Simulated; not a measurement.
Computed with DFT PBE, scalar-relativistic, plane waves, PAW. Cutoff 420 eV, Γ-centred meshes of about 0.25 Å⁻¹ or finer for metals and 0.3 Å⁻¹ for insulators (2π included), Gaussian smearing. No spin polarisation.

This relaxed SiW2 cell comes from a structure search over trial cells.

```
CELL_PARAMETERS angstrom
3.20091 0.00000 0.00000
0.00000 3.20091 0.00000
0.00000 0.00000 8.73367
ATOMIC_POSITIONS crystal
Si 0.00000 0.50000 0.91946
Si 0.50000 0.00000 0.08054
W 0.00000 0.50000 0.58846
W 0.50000 0.00000 0.41154
W 0.50000 0.00000 0.77399
W 0.00000 0.50000 0.22601
```

Problem. Is it a true minimum?

Solution. As far as tested, yes. The phonons on a 2×2×1 q mesh of the computed 6-atom cell show no imaginary mode. (Phonon run: 10×10×4 k mesh, Gaussian smearing of 0.10 eV.) After random moves of the atoms it relaxes back. The optical modes at Γ run from 114 to 383 cm⁻¹, and the highest mode on the mesh lies at 388 cm⁻¹. Si has 5 W at 2.60–2.68 Å, 4 Si at 2.67 Å, 1 W at 2.89 Å and 4 Si at 3.20 Å; W on its first site has 8 W at 2.74–2.78 Å, 1 Si at 2.89 Å and 5 W at 3.17–3.20 Å; W on its second site is surrounded by 5 Si at 2.60–2.68 Å, 4 W at 2.78 Å and 5 W at 3.17–3.20 Å.

Spin–orbit coupling, which can matter for W, is left out. Phonons of metals hang on the k mesh and the smearing.

Wall-clock times, where recorded: PBE cell relaxation (6 atoms), 53 s on one thread; PBE phonon run, 4.5 min on 3 threads. They ran on Arm Neoverse V1. Launch command of the longer: `dft run input.yaml --threads 3 --pin off --max-ram 7680MiB --backend cpu --events-out ev --progress --plain --runs-dir out`. Each time covers all that its run computed. The hosts were shared, so the times are rough. The program was a development build.
